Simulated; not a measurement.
## Yb, dhcp: geometry optimisation

Method: DFT, LDA (PW92), plane waves (420 eV) with PAW, scalar-relativistic. (PAW data from PBE, frozen cores regenerated.)

k-point mesh 9×9×3, Fermi-Dirac smearing 0.1 eV, no spin polarisation. Cell and atoms relax.

Starting structure:

```xyz
4
Lattice="3.8793 0.0000 0.0000 -1.9397 3.3596 0.0000 0.0000 0.0000 12.6699" Properties=species:S:1:pos:R:3 pbc="T T T"
Yb    0.0000    0.0000    0.0000
Yb    0.0000    0.0000    6.3349
Yb    0.0000    2.2397    3.1675
Yb    1.9397    1.1199    9.5024
```

Question: What cell does the relaxation end in?

Answer: P6_3/mmc with a = 3.476 Å, c = 11.340 Å (c/a = 3.263); 29.66 Å³ per atom against 41.28 at the start (-28.2 %).

Question: How much energy does the relaxation gain?

Answer: 206.1 meV per atom.

Cost: the run behind this (4 atoms in its input) took 37 s (wall time) on 2 threads of Arm Neoverse V2. The host was shared, and the program was a development build.
